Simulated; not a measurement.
## Equation of state of nickel, bcc

Level of theory: DFT, PBEsol, plane waves (420 eV) with PAW, scalar-relativistic. The PAW files were generated under PBE, with cores re-solved for the functional.

The cell is scaled uniformly from the relaxed one, with fractional coordinates and shape fixed. Energies are extrapolated to zero smearing, pressures are those at the given smearing. Magnetic state: spin not included.

```
V (Å³/atom)  E − E₀ (meV/atom)  P (GPa)
      9.164              129.6    39.44
      9.581               51.2    23.09
      9.997               10.7    10.17
     10.414                0.1    -0.06
     10.830               13.2    -8.15
     11.247               45.0   -14.53
     11.663               91.6   -19.55
```

(1) Fit a third-order Birch-Murnaghan equation.

Results:

(1) V₀ = 10.38 Å³/atom, B₀ = 231 GPa, B₀′ = 4.8.

Run times: 7 timed runs behind this (PBEsol equation of state) needed 0.57 to 0.79 s of wall time each (median 0.58 s), on 2 threads (processor not recorded). The program was a development build.
